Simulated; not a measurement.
Relaxed sheet of TaSO (a trial structure of the 1T type), cell area A = 8.760 Å²:

```
CELL_PARAMETERS angstrom
3.18044 0.00000 0.00000
-1.59022 2.75434 0.00000
0.00000 0.00000 32.00000
ATOMIC_POSITIONS crystal
Ta 0.00000 0.00000 0.50600
O 0.33333 0.66667 0.53849
S 0.66667 0.33333 0.45551
```

The calculation used DFT PBE+D3(BJ), scalar-relativistic, plane waves, PAW. Cutoff 420 eV; k points 15×15×1 on the computed 3-atom cell (Γ-centred); Gaussian smearing, width 0.10 eV; no spin polarisation. No periodic images along c.

Under biaxial strain, atoms relaxed, stress positive in compression; ΔE is the free energy at this smearing, of which the stress is the derivative:

```csv
strain (%),σxx (N/m),σyy (N/m),ΔE (meV/cell),thickness (Å)
-2,3.571,3.571,37.32,2.714
+2,-2.940,-2.940,33.71,2.595
```

Task: Which in-plane elastic constants follow from the stresses?

Result: With εxx = εyy = ε the tension along x is (C11 + C12)ε. The central difference gives C11 + C12 = (3.571 − (-2.940))/0.04 = 162.8 N/m and C22 + C12 = 162.8 N/m. The layer modulus for a change of area, (C11 + C22 + 2C12)/4, is 81.4 N/m.

Task: Do the energies agree?

Result: The second difference [ΔE(−ε) + ΔE(+ε)]/(A·ε²) = (37.32 + 33.71) meV/(8.760 Å² × 0.0004) × 16.02 N/m per eV/Å² = 324.7 N/m should equal C11 + C22 + 2C12 = 325.6 N/m; they differ by 0.2 %, so the two routes agree. The stress in compression and in tension differ in size because of the third-order constants.

Task: The unstrained thickness between the outer atoms is 2.655 Å. How does it respond?

Result: d ln t/dε = (2.595 − 2.714)/(2.655 × 0.04) = -1.12: the sheet thins as it is stretched, as its bonds turn towards the plane.

Spin polarisation was left out, and a magnetic state may lie lower.

Wall-clock times with 3 atoms in the input, where recorded: PBE+D3(BJ) relaxation (5 runs), 60 to 85 s each; PBE+D3(BJ) cell relaxation, 2 min. They ran on one thread (processor not recorded). The times give a sense of scale, and aren't a controlled comparison. The program was a development build.
